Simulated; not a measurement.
Space group C2/m (No. 12). a = 6.868 Å, b = 3.787 Å, c = 9.075 Å, α = 90.00°, β = 110.85°, γ = 90.00°
```tsv
atom	site	symmetry	x	y	z
As	4i	m	0.6703	0.5000	0.7825
As	4i	m	0.4401	0.0000	0.6208
Se	2a	2/m	0.0000	0.0000	0.0000
```

Equation of state of this As4Se structure (not necessarily the ground state), with shape and atoms relaxed at each volume where symmetry leaves them free. It has no gap at any of these volumes. Computed with DFT PBE, scalar-relativistic, plane waves, PAW.

Cutoff 420 eV; k points 10×10×4 on the computed 5-atom cell (Γ-centred); Gaussian smearing, width 0.10 eV; no spin polarisation.

```json
{"V (Å³/atom)": "19.412", "E − E(largest V) (meV/atom)": "25.48", "P (GPa)": "6.77"}
{"V (Å³/atom)": "20.074", "E − E(largest V) (meV/atom)": "3.61", "P (GPa)": "4.59"}
{"V (Å³/atom)": "20.735", "E − E(largest V) (meV/atom)": "-11.88", "P (GPa)": "2.78"}
{"V (Å³/atom)": "21.397", "E − E(largest V) (meV/atom)": "-19.48", "P (GPa)": "1.13"}
{"V (Å³/atom)": "22.059", "E − E(largest V) (meV/atom)": "-22.17", "P (GPa)": "0.00"}
{"V (Å³/atom)": "22.721", "E − E(largest V) (meV/atom)": "-19.65", "P (GPa)": "-1.24"}
{"V (Å³/atom)": "23.383", "E − E(largest V) (meV/atom)": "-12.35", "P (GPa)": "-2.22"}
{"V (Å³/atom)": "24.265", "E − E(largest V) (meV/atom)": "0.00", "P (GPa)": "-2.62"}
```

**Question.** Fit a third-order Birch–Murnaghan equation, E = E0 + (9V0B0/16)·[(x − 1)³B0' + (x − 1)²(6 − 4x)] with x = (V0/V)^(2/3), to E(V).

**Answer.** V0 = 22.03 Å³/atom, B0 = 38 GPa, B0' = 5.0.

The slope of the tabulated pressures gives B = 41 GPa at V0, so the fit is only rough here.

The cell was found from a structure generator's guess, not taken from experiment.

Timing: of two of the runs behind this (PBE cell relaxation; inputs of 5 atoms), the shorter took 58 s of wall time and the longer 3.1 min, on one thread of Intel Xeon 6975P-C (Granite Rapids). Launch command: `dft run input.yaml --threads 1 --pin off --max-ram 2560MiB --backend cpu --events-out ev --progress --plain --runs-dir out`. The hosts were shared, and the program was a development build.
